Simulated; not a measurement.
**Equation of state of germanium, dhcp**

Method: DFT, PBEsol, plane waves (420 eV) with PAW, scalar-relativistic. The PAW files were generated under PBE, with cores re-solved for the functional.

The cell is scaled uniformly from the relaxed one, with fractional coordinates and shape fixed. Energies are extrapolated to zero smearing, pressures are those at the given smearing. Magnetic state: spin not included.

| V (Å³/atom) | E − E₀ (meV/atom) | P (GPa) |
| --- | --- | --- |
| 16.250 | 76.3 | 12.48 |
| 16.988 | 31.2 | 7.38 |
| 17.727 | 7.2 | 3.31 |
| 18.466 | 0.0 | 0.06 |
| 19.204 | 6.2 | -2.55 |
| 19.943 | 23.1 | -4.67 |
| 20.681 | 48.9 | -6.38 |

(1) Fit a third-order Birch-Murnaghan equation.

## Answers

(1) V₀ = 18.47 Å³/atom, B₀ = 73 GPa, B₀′ = 4.5.

Run times: 7 timed runs behind this (PBEsol equation of state; inputs of 4 atoms) took 7 to 12 s of wall time each (median 8 s), on 2 threads (processor not recorded). The program was a development build.
